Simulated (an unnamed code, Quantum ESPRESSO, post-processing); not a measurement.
# Gate doping of blue phosphorene, 1 layer, part 5 of 7

Aim: where the induced charge goes and how the bands change when blue phosphorene, 1 layer is doped by a gate.

Quantum ESPRESSO 7.5; plane-wave DFT, LDA, GBRV ultrasoft pseudopotentials; geometry by the unnamed code with PAW datasets.

So far. Step 7 (SCF with pw.x: charge -0.0373 e against a gate): The run needed 12 iterations to bring the estimated error under 1e-07 Ry. Step 8 (Valence density): The density integrates to 10.037 electrons, as the 10.04 of the input ask.

**13. Potential by pp.x**

plot_num = 11 writes the bare and Hartree potential. It leaves out exchange and correlation, which fade slowly, so it flattens close to the surface.

The input, g2.pot.in:

```
&inputpp
  prefix = 'g2'
  outdir = './out'
  filplot = 'g2.pot.dat'
  plot_num = 11
/
```

Run with:

```
$ OMP_NUM_THREADS=1 mpirun -n 2 pp.x -in g2.pot.in > g2.pot.out
```

**14. Bands along a path: charge 0.0373 e against a gate**

The input, g2.bands.in:

```
&control
  prefix = 'g2.bands'
  outdir = './out'
  pseudo_dir = './pseudo'
  calculation = 'bands'
  tefield = .true.
  dipfield = .true.
  gate = .true.
/
&system
  ibrav = 0
  nat = 2
  ntyp = 1
  ecutwfc = 40
  ecutrho = 200
  occupations = 'smearing'
  smearing = 'fd'
  degauss = 0.004
  edir = 3
  emaxpos = 0.23757
  eopreg = 0.01
  eamp = 0.0
  zgate = 0.24957
  block = .true.
  block_1 = 0.163511
  block_2 = 0.335628
  block_height = 2.0
  tot_charge = 0.0373
  nbnd = 11
/
&electrons
  conv_thr = 1e-07
  mixing_beta = 0.4
  electron_maxstep = 120
  mixing_mode = 'local-TF'
/
ATOMIC_SPECIES
  P   30.9738  p_lda_v1.5.uspp.F.UPF
CELL_PARAMETERS angstrom
  3.27959953224120 -0.00000000000000 -0.00000000000000
  -1.63979976612060 2.84021650916044 0.00000000000000
  -0.00000000000000 0.00000000000000 23.24000000000000
ATOMIC_POSITIONS crystal
  P   0.666666666667 0.333333333333 0.473281083753
  P   0.333333333333 0.666666666667 0.526718916247
K_POINTS crystal_b
4
  0.0000000000 0.0000000000 0.0000000000 14
  0.5000000000 0.0000000000 0.0000000000 14
  0.3333333333 0.3333333333 0.0000000000 14
  0.0000000000 0.0000000000 0.0000000000 1
```

Run with:

```
$ cp -r out/g2.save out/g2.bands.save
$ cp out/g2.xml out/g2.bands.xml
$ OMP_NUM_THREADS=1 mpirun -n 2 pw.x -nk 2 -in g2.bands.in > g2.bands.out
```

Log:

```text
[banner, memory and clock lines left out]
Program PWSCF v.7.5 starts
[citation notice left out]

[...]
Message from routine setup:
[...]
bravais-lattice index     =            0
     lattice parameter (alat)  =       6.1975  a.u.
     unit-cell volume          =    1460.8479 (a.u.)^3
     number of atoms/cell      =            2
     number of atomic types    =            1
     number of electrons       =         9.96
     number of Kohn-Sham states=           11
     kinetic-energy cutoff     =      40.0000  Ry
     charge density cutoff     =     200.0000  Ry
     Exchange-correlation=  SLA  PZ   NOGX NOGC
                           (   1   1   0   0   0   0   0)

[...]
PseudoPot. # 1 for P  read from file:
     ./pseudo/p_lda_v1.5.uspp.F.UPF
     Pseudo is Ultrasoft + core correction, Zval =  5.0
     Generated by new atomic code, or converted to UPF format
     Using radial grid of  903 points,  6 beta functions with:
                l(1) =   0
                l(2) =   0
                l(3) =   1
                l(4) =   1
                l(5) =   2
                l(6) =   2
     Q(r) pseudized with  8 coefficients,  rinner =    1.300   1.300   1.300
                                                       1.300   1.300

     atomic species   valence    mass     pseudopotential
     P                 5.00    30.97380     P ( 1.00)

      6 Sym. Ops. (no inversion) found

                                    s                        frac. trans.

      isym =  1     identity

 cryst.   s( 1) = (     1          0          0      )
                  (     0          1          0      )
                  (     0          0          1      )

 cart.    s( 1) = (  1.0000000 -0.0000000  0.0000000 )
                  (  0.0000000  1.0000000  0.0000000 )
                  (  0.0000000  0.0000000  1.0000000 )

      isym =  2     120 deg rotation - cryst. axis [0,0,1]

 cryst.   s( 2) = (     0          1          0      )
                  (    -1         -1          0      )
                  (     0          0          1      )

 cart.    s( 2) = ( -0.5000000 -0.8660254  0.0000000 )
                  (  0.8660254 -0.5000000  0.0000000 )
                  (  0.0000000  0.0000000  1.0000000 )

      isym =  3     120 deg rotation - cryst. axis [0,0,-1]

 cryst.   s( 3) = (    -1         -1          0      )
                  (     1          0          0      )
                  (     0          0          1      )

 cart.    s( 3) = ( -0.5000000  0.8660254  0.0000000 )
                  ( -0.8660254 -0.5000000  0.0000000 )
                  (  0.0000000  0.0000000  1.0000000 )

      isym =  4     inv. 180 deg rotation - cart. axis [1,0,0]

 cryst.   s( 4) = (    -1          0          0      )
                  (     1          1          0      )
                  (     0          0          1      )

 cart.    s( 4) = ( -1.0000000 -0.0000000  0.0000000 )
                  (  0.0000000  1.0000000  0.0000000 )
                  (  0.0000000  0.0000000  1.0000000 )

      isym =  5     inv. 180 deg rotation - cryst. axis [0,1,0]

 cryst.   s( 5) = (     1          1          0      )
                  (     0         -1          0      )
                  (     0          0          1      )

 cart.    s( 5) = (  0.5000000  0.8660254  0.0000000 )
                  (  0.8660254 -0.5000000  0.0000000 )
                  (  0.0000000  0.0000000  1.0000000 )

      isym =  6     inv. 180 deg rotation - cryst. axis [1,1,0]

 cryst.   s( 6) = (     0         -1          0      )
                  (    -1          0          0      )
                  (     0          0          1      )

 cart.    s( 6) = (  0.5000000 -0.8660254  0.0000000 )
                  ( -0.8660254 -0.5000000  0.0000000 )
                  (  0.0000000  0.0000000  1.0000000 )

[...]
number of k points=    43  Fermi-Dirac smearing, width (Ry)=  0.0040
[...]
Dense  grid:    69497 G-vectors     FFT dimensions: (  27,  27, 200)

     Smooth grid:    49989 G-vectors     FFT dimensions: (  25,  25, 180)

     Adding charged plate to compensate the charge of the system - add_gatefield
     see PRB 89, 245406 (2014), works only for 2D systems perpendicular to z
                                i.e. 3rd lattice vector is (0,0,c)

        prefactor of the potential in [Ha a.u.]:     0.007046
               position of the gate within cell:     0.24957
         ion-gate + gate-gate contribution to the total energy:     1.161098
                         gate-gate contribution:     0.001924

        Adding potential to prevent charge spilling into region of the gate
        Potential is linearly increased and decreased within the first/last eopreg of block_size
        block_size =  0.17212 in units of unit cell length
        block_height =  2.00000 in Ry

     The potential is recalculated from file :
     ./out/g2.bands.save/charge-density

     negative rho (up, down):  2.905E-04 0.000E+00

     Adding external electric field

     Computed dipole along edir(3) :
        Elec. dipole         -0.9118 Ry au,         -2.3176 Debye
        Ion. dipole          -0.9094 Ry au,         -2.3116 Debye
        Dipole                0.2763 Ry au,          0.7024 Debye
        Dipole field          0.0024 Ry au,

        Potential amp.       -0.2067 Ry
        Total length         43.4781 bohr

     Starting wfcs are    8 randomized atomic wfcs +    3 random wfcs

     Band Structure Calculation
     Davidson diagonalization with overlap

     Computing kpt #:     1  of    22 on this pool

     Computing kpt #:     2  of    22 on this pool

     Computing kpt #:     3  of    22 on this pool

     Computing kpt #:     4  of    22 on this pool

     Computing kpt #:     5  of    22 on this pool

     Computing kpt #:     6  of    22 on this pool

     Computing kpt #:     7  of    22 on this pool

     Computing kpt #:     8  of    22 on this pool

     Computing kpt #:     9  of    22 on this pool

     Computing kpt #:    10  of    22 on this pool

     Computing kpt #:    11  of    22 on this pool

     Computing kpt #:    12  of    22 on this pool

     Computing kpt #:    13  of    22 on this pool

     Computing kpt #:    14  of    22 on this pool

     Computing kpt #:    15  of    22 on this pool

     Computing kpt #:    16  of    22 on this pool

     Computing kpt #:    17  of    22 on this pool

     Computing kpt #:    18  of    22 on this pool

     Computing kpt #:    19  of    22 on this pool

     Computing kpt #:    20  of    22 on this pool

     Computing kpt #:    21  of    22 on this pool

     Computing kpt #:    22  of    22 on this pool

     ethr =  1.00E-09,  avg # of iterations = 86.5

     End of band structure calculation

          k = 0.0000 0.0000 0.0000 (  6257 PWs)   bands (ev):

   -18.5104 -10.7974  -4.7809  -4.5411  -4.5411  -0.7678  -0.5457  -0.5457
     1.2344   1.9001   2.6217

          k = 0.0357 0.0206 0.0000 (  6267 PWs)   bands (ev):

   -18.4899 -10.7832  -4.7690  -4.7361  -4.5906  -0.6759  -0.5068  -0.4825
     1.2577   1.9238   2.6454

[...]
```

Numbers from this step:

| Item | Value |
| --- | --- |
| valence top, on the run's zero | -4.366 eV |
| conduction bottom, on the run's zero | -2.569 eV |
| gap by band count | 1.797 eV |

Band numbers count within the set of bands kept for display. Electronic bands along the path, in eV, zero at the Fermi level; v1 is the highest filled band, c1 the lowest empty one:

| point | v4 | v3 | v2 | v1 | c1 | c2 | c3 | c4 |
| --- | --- | --- | --- | --- | --- | --- | --- | --- |
| Γ | -6.53 | -0.51 | -0.27 | -0.27 | 3.50 | 3.73 | 3.73 | 5.51 |
| halfway | -6.28 | -4.04 | -1.60 | -0.13 | 2.03 | 4.83 | 5.13 | 6.62 |
| M | -9.10 | -3.25 | -2.42 | -1.48 | 1.77 | 3.38 | 5.17 | 6.29 |
| halfway | -9.10 | -4.40 | -2.62 | -1.42 | 2.81 | 4.05 | 4.80 | 6.70 |
| K | -9.76 | -5.51 | -1.86 | -1.82 | 1.97 | 5.35 | 5.38 | 8.08 |
| halfway | -6.44 | -4.01 | -2.89 | -0.09 | 3.30 | 4.07 | 5.66 | 6.36 |
| Γ | -6.53 | -0.51 | -0.27 | -0.27 | 3.50 | 3.73 | 3.73 | 5.51 |

The electronic bands as a text plot (rows in eV, shown from -8.1 to 6.9 only):

```
    6.6 |+   +++++++    +++++++++++++            +++++++ +++++  +
    6.0 |++++++++                           +++++++++++++++++ +++
    5.3 |++++ ++++++++++++++++++      ++++++               ++++++
    4.7 |    ++++++++           ++++++      ++               +
    4.1 | ++++       ++            +          +++  ++++++++++ ++
    3.5 |+++++         ++++++++++ +              ++++++++++++++++
    2.8 |     +++               +++++         +++
    2.2 |        +++           +     +++++++++
    1.6 |           +++++++++++
    1.0 |
    0.3 |
   -0.3 |***************                       ******************
   -0.9 |  ******       ***                 ***            ***
   -1.5 |    *   ****      *****************            ***
   -2.2 |     **     **********      *******          **   **
   -2.8 |       *              ******       ***     **   **
   -3.4 |        **       *******              **  *    *
   -4.0 |          *******       **              *******
   -4.7 |                          ***        ***
   -5.3 |                             ********
   -5.9 |        **                                     *
   -6.5 |********  **                              ***** ********
   -7.2 |            **                          **
   -7.8 |              ***                     **
         Γ                   M           K                      Γ
```

Along this path the valence top lies between K and Γ and the conduction bottom between Γ and M.

**15. Induced charge**

Table of planar mean by z:

```csv
z (Å),planar mean (e/Å³)
5,-1.0e-7
6,-1.6e-6
7,-2.5e-5
8,-2.1e-4
9,-0.00107
10,-0.00267
11,-2.6e-7
12,3.4e-4
13,-2.9e-4
14,-3.9e-5
15,2.7e-6
16,8.8e-7
17,1.1e-7
```

Running integral, electrons below z against z:

```csv
z (Å),"running integral, electrons below z (e/Å²)"
5,-4.4e-8
6,-6.7e-7
7,-1.1e-5
8,-1.2e-4
9,-7.0e-4
10,-0.00279
11,-0.00381
12,-0.00405
13,-0.00385
14,-0.00400
15,-0.00401
16,-0.00400
17,-0.00400
18,-0.00400
19,-0.00400
20,-0.00400
21,-0.00400
22,-0.00400
23,-0.00400
```

**16. SCF with pw.x: charge -0.0932 e against a gate**

The input, g3.in:

```
&control
  prefix = 'g3'
  outdir = './out'
  pseudo_dir = './pseudo'
  calculation = 'scf'
  tprnfor = .true.
  tefield = .true.
  dipfield = .true.
  gate = .true.
/
&system
  ibrav = 0
  nat = 2
  ntyp = 1
  ecutwfc = 40
  ecutrho = 200
  occupations = 'smearing'
  smearing = 'fd'
  degauss = 0.004
  edir = 3
  emaxpos = 0.23757
  eopreg = 0.01
  eamp = 0.0
  zgate = 0.24957
  block = .true.
  block_1 = 0.163511
  block_2 = 0.335628
  block_height = 2.0
  tot_charge = -0.0932
  nbnd = 11
/
&electrons
  conv_thr = 1e-07
  mixing_beta = 0.4
  electron_maxstep = 120
  mixing_mode = 'local-TF'
  startingpot = 'file'
/
ATOMIC_SPECIES
  P   30.9738  p_lda_v1.5.uspp.F.UPF
CELL_PARAMETERS angstrom
  3.27959953224120 -0.00000000000000 -0.00000000000000
  -1.63979976612060 2.84021650916044 0.00000000000000
  -0.00000000000000 0.00000000000000 23.24000000000000
ATOMIC_POSITIONS crystal
  P   0.666666666667 0.333333333333 0.473281083753
  P   0.333333333333 0.666666666667 0.526718916247
K_POINTS automatic
  12 12 1 0 0 0
```

Run with:

```
$ cp -r out/g2.save out/g3.save
$ OMP_NUM_THREADS=1 mpirun -n 2 pw.x -nk 2 -in g3.in > g3.out
```

Log:

```text
[banner, memory and clock lines left out]
Program PWSCF v.7.5 starts
[...]
Message from routine setup:
[...]
number of electrons       =        10.09
     number of Kohn-Sham states=           11
     kinetic-energy cutoff     =      40.0000  Ry
     charge density cutoff     =     200.0000  Ry
[...]
number of k points=    19  Fermi-Dirac smearing, width (Ry)=  0.0040
[...]
Dense  grid:    69497 G-vectors     FFT dimensions: (  27,  27, 200)
[...]
The initial density is read from file :
[...]
negative rho (up, down):  2.943E-04 0.000E+00
[...]
Starting wfcs are    8 randomized atomic wfcs +    3 random wfcs
[...]
negative rho (up, down):  7.040E-03 0.000E+00
[...]
estimated scf accuracy    <       0.54199312 Ry
[...]
negative rho (up, down):  1.917E-02 0.000E+00
[...]
estimated scf accuracy    <       0.19745491 Ry
[...]
negative rho (up, down):  2.431E-02 0.000E+00
[...]
estimated scf accuracy    <       0.00955678 Ry
[...]
negative rho (up, down):  2.022E-02 0.000E+00
[...]
estimated scf accuracy    <       0.00243567 Ry
[...]
negative rho (up, down):  1.439E-02 0.000E+00
[...]
estimated scf accuracy    <       0.00144072 Ry
[...]
negative rho (up, down):  1.430E-02 0.000E+00
[...]
estimated scf accuracy    <       0.00098103 Ry
[...]
negative rho (up, down):  7.275E-03 0.000E+00
[...]
estimated scf accuracy    <       0.00074999 Ry
[...]
negative rho (up, down):  5.085E-03 0.000E+00
[...]
estimated scf accuracy    <       0.00052188 Ry
[...]
negative rho (up, down):  3.917E-03 0.000E+00
[...]
estimated scf accuracy    <       0.00024151 Ry
[...]
negative rho (up, down):  2.720E-03 0.000E+00
[...]
estimated scf accuracy    <       0.00004009 Ry
[...]
negative rho (up, down):  1.325E-03 0.000E+00
[...]
estimated scf accuracy    <       0.00002840 Ry
[...]
negative rho (up, down):  1.200E-03 0.000E+00
[...]
estimated scf accuracy    <       0.00000652 Ry
[...]
negative rho (up, down):  3.051E-04 0.000E+00
[...]
estimated scf accuracy    <       0.00000812 Ry
[...]
negative rho (up, down):  2.731E-04 0.000E+00
[...]
estimated scf accuracy    <       0.00000236 Ry
[...]
negative rho (up, down):  2.861E-04 0.000E+00
[...]
Total length         43.4781 bohr
[...]
estimated scf accuracy    <       0.00000029 Ry
[...]
negative rho (up, down):  2.810E-04 0.000E+00
[...]
Computed dipole along edir(3) :
[...]
Dipole               -0.6956 Ry au,         -1.7679 Debye
        Dipole field         -0.0060 Ry au,
        Potential amp.        0.5203 Ry
        Total length         43.4781 bohr
[...]
the Fermi energy is    -1.6703 ev
!    total energy              =     -33.67484114 Ry
     estimated scf accuracy    <       0.00000004 Ry
     smearing contrib. (-TS)   =      -0.00052170 Ry
     internal energy E=F+TS    =     -33.67431944 Ry
[...]
one-electron contribution =    -205.98388109 Ry
     hartree contribution      =     105.05576869 Ry
     xc contribution           =     -11.79924587 Ry
     ewald contribution        =      81.91643344 Ry
     electric field correction =       0.00416162 Ry
     gate field correction     =      -2.86755623 Ry
     convergence has been achieved in  16 iterations
     negative rho (up, down):  2.810E-04 0.000E+00
[...]
Total force =     0.027880     Total SCF correction =     0.000134
[...]
```

Read from the output:

* Fermi energy: -1.670 eV

**17. Valence density**

The input, g3.rho.in:

```
&inputpp
  prefix = 'g3'
  outdir = './out'
  filplot = 'g3.rho.dat'
  plot_num = 0
/
```

Run with:

```
$ OMP_NUM_THREADS=1 mpirun -n 2 pp.x -in g3.rho.in > g3.rho.out
```

Read from the output:

- electrons by integration: 10.09 e

**18. Potential by pp.x**

The input, g3.pot.in:

```
&inputpp
  prefix = 'g3'
  outdir = './out'
  filplot = 'g3.pot.dat'
  plot_num = 11
/
```

Run with:

```
$ OMP_NUM_THREADS=1 mpirun -n 2 pp.x -in g3.pot.in > g3.pot.out
```

Each curve counts from the Fermi level of its own run.

The potential energy (4.0×10¹³ electrons per cm²) oscillates, so the rows of the table below give means over windows of 1 Å about each position, cut where the curve ends. Its maxima inside the range that stand out by 2 % of the span (Å: eV): 5.3: 31.8, 7.6: 30.1, 11.6: -9.95. Its minima: 5.8: 28.8, 11.0: -15.1, 12.2: -15.1.

The runs together. Potential energy against z; means over each step:

```csv
z (Å),4.0×10¹³ electrons per cm² (eV),4.0×10¹³ holes per cm² (eV),1.00×10¹⁴ electrons per cm² (eV)
0,4.59,6.19,4.52
1,4.59,6.19,4.52
2,4.59,6.19,4.52
3,4.59,6.19,4.52
4,20.5,22.1,20.4
5,31.8,33.4,31.7
6,29.4,35.7,26.0
7,29.7,35.4,26.8
8,8.21,12.4,6.34
9,3.70,6.55,2.83
10,0.641,2.54,0.403
11,-12.4,-10.7,-12.4
12,-12.7,-11.1,-12.7
13,-2.21,-0.611,-2.26
14,4.14,5.73,4.07
15,4.57,6.16,4.50
16,4.59,6.18,4.52
17,4.59,6.19,4.52
18,4.59,6.19,4.52
19,4.59,6.19,4.52
20,4.59,6.19,4.52
21,4.59,6.19,4.52
22,4.59,6.19,4.52
23,4.59,6.19,4.52
```

(Continued in part 6 of 7.)

[Logs are printed without paths, hosts, clocks, repeated set-up lines and the standing remarks that a program may print on its own settings, such as how far it seeks lower states.]

[Hosts, paths, dates, database ids (printed as entryN), source tags and the programs' standing remarks are cut or masked in the printed files.]

[Maps of the electrostatic potential energy from the unnamed code leave out the sawtooth potential of an applied field or a dipole correction, so their vacuum need not be flat; planar profiles and work functions include it.]
